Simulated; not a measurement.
MgTe (rocksalt): a single-point calculation (HSE06). The cell was relaxed with r2SCAN and then strained (uniaxial +5.0 % along z, other directions held), with the atoms relaxed again with r2SCAN; k points keep the names of the unstrained zone.

Input (YAML):
```yaml
crystal:
  lattice:
    - [0.0, 2.9754042787, 3.1241744926]
    - [2.9754042787, 0.0, 3.1241744926]
    - [2.9754042787, 2.9754042787, 0.0]
  atoms:
    - { symbol: Mg, position: [0.0, 0.0, 0.0] }
    - { symbol: Te, position: [0.5, 0.5, 0.5] }
kpoints:
  mp_grid: { grid: [6, 6, 6] }
  band_path:
    path:
      - [0.0, 0.0, 0.0]
      - [0.5, 0.0, 0.5]
      - [0.625, 0.25, 0.625]
      - [0.375, 0.375, 0.75]
      - [0.5, 0.5, 0.5]
      - [0.5, 0.25, 0.75]
      - [0.0, 0.5, 0.5]
    npoints: 1
hamiltonian:
  xc: hse06
scf:
  occupations: { method: fixed }
  n_extra_bands: 4
output:
  forces: true
  stress: true
  eigenvalues: true
  write_density: true
  write_potential: true
  elf: true
  volumetric_format: npy
```

Run as `dft run input.yaml --threads 4 --pin off --max-ram 4608MiB --backend cpu --events-out ev --progress --plain --runs-dir out`.

**Question.** What wall time did it need on 4 threads of Intel(R) Xeon(R) Processor @ 2.50GHz (Skylake/Cascade Lake), on a shared host, and what peak of host memory did it reach?

**Answer.** About 120 s, with a peak of 1.6 GiB.

**Question.** What will the output look like, and what does it show?

**Answer.** Output, abridged:
```
scf.n_extra_bands = 4 over 13 filled bands (N_el = 26.0): the run solves 17 bands
Pseudopotential: Mg, paw, valence charge 10, recommended cutoff 420 eV (normal)
Pseudopotential: Te, paw, valence charge 16, recommended cutoff 420 eV (normal)
Functional definition: HSE06
Crystal: 2 atoms, lattice volume = 55.317 Å³
Basis set: ecut = 420 eV, 1079 PW (Γ)
Symmetry: 16 space group operations
Space group: I4/mmm (ITA 139)
k-points: 30 of 216
Exchange kernel: α = 0.2500, screened, ω = 0.2079 Å⁻¹, Wigner–Seitz truncation, v(0) = 1046.8255 eV·Å³, q-mesh 6×6×6
hybrid outer 1: dexx = +3.736e-3 eV, tail = 6.76e-5 eV
hybrid outer 2: dexx = +1.070e-7 eV, tail = 2.75e-8 eV, Δε = 4.60e-3 eV
hybrid SCF converged: 2 outer / 8 inner (+4 warm-up)
Free energy (F): -8910.300555 eV
Fermi energy:    6.765081 eV
--- Forces (eV/Å), atoms counted from 1 ---
  atom   1  Mg      0.00000      0.00000      0.00000
  atom   2  Te      0.00000      0.00000      0.00000
--- Stress (GPa, compression-positive) ---
       -1.678693       0.000000       0.000000
        0.000000      -1.678693       0.000000
        0.000000       0.000000      -3.894921
  P = ⅓ Tr σ = -2.4174 GPa (-24.174 kbar)
```
The trailing digits, and the zero of the energies, depend on the potentials and thresholds.

The file bands.tsv (bands near the Fermi energy, numbered from 0, rounded):
```tsv
# k_distance	band_8	band_9	band_10	band_11	band_12	band_13	band_14	band_15	band_16
# fermi_ev = 6.765081
# [0, 0, 0] at k_distance = 0.000000
# [0.5, 0, 0.5] at k_distance = 1.055854
# [0.625, 0.25, 0.625] at k_distance = 1.420375
# [0.375, 0.375, 0.75] at k_distance = 2.061922
# [0.5, 0.5, 0.5] at k_distance = 2.688140
# [0.5, 0.25, 0.75] at k_distance = 3.417182
# [0, 0.5, 0.5] at k_distance = 4.597663
# levels_relative_to = fermi_ev
0.000	-38.101	-12.413	-0.277	-0.277	0.000	2.537	6.435	6.844	6.844
1.056	-38.099	-10.839	-4.367	-2.321	-1.850	0.788	3.691	9.952	11.337
1.420	-38.099	-10.872	-3.907	-3.590	-1.687	2.111	5.714	7.672	9.230
2.062	-38.099	-10.978	-3.872	-3.664	-1.495	2.451	6.045	7.791	9.161
2.688	-38.100	-11.247	-5.188	-0.776	-0.600	3.655	4.935	5.259	6.763
3.417	-38.099	-10.893	-3.413	-3.407	-3.029	3.845	6.075	7.138	7.301
4.598	-38.099	-10.839	-4.367	-2.321	-1.850	0.788	3.691	9.952	11.337
```
In order the rows are Γ, X, U, K, L, W, X.

Planar averages along the third cell vector, from rho_z.tsv and v_z.tsv (valence density with its augmentation; electrostatic potential energy of an electron, of which only differences have a meaning):
```
z (Å)  ρ (e/Å³)  v_es (eV)
 0.00     0.869       2.13
 0.14     0.790       2.39
 0.28     0.597       3.09
 0.42     0.385       4.07
 0.56     0.233       5.09
 0.70     0.163       5.87
 0.84     0.153       6.18
 0.98     0.169       5.99
 1.12     0.199       5.60
 1.26     0.249       5.39
 1.40     0.338       5.57
 1.54     0.473       6.16
 1.68     0.641       7.04
 1.82     0.808       8.00
 1.96     0.931       8.74
 2.10     0.976       9.01
 2.24     0.931       8.74
 2.38     0.808       8.00
 2.52     0.641       7.04
 2.66     0.473       6.16
 2.81     0.338       5.57
 2.95     0.249       5.39
 3.09     0.199       5.60
 3.23     0.169       5.99
 3.37     0.153       6.18
 3.51     0.163       5.87
 3.65     0.233       5.09
 3.79     0.385       4.07
 3.93     0.597       3.09
 4.07     0.790       2.39
```

The HSE06 gap is indirect, 0.79 eV (Γ to X), below the direct gap of 2.54 eV at Γ. With the atoms held, the mean pressure is -2.4 GPa (compression positive). (The program warns that its thresholds are loose for a hybrid's stress.)

Values at 0 K without nuclear motion; spin polarisation is off, and the phase may be a hypothetical one.

No spin-orbit coupling is included; it can move band edges with weight on the heavy atoms by tenths of an eV.

The meshes of the hybrids are coarse, so their gaps aren't converged to the digits shown.
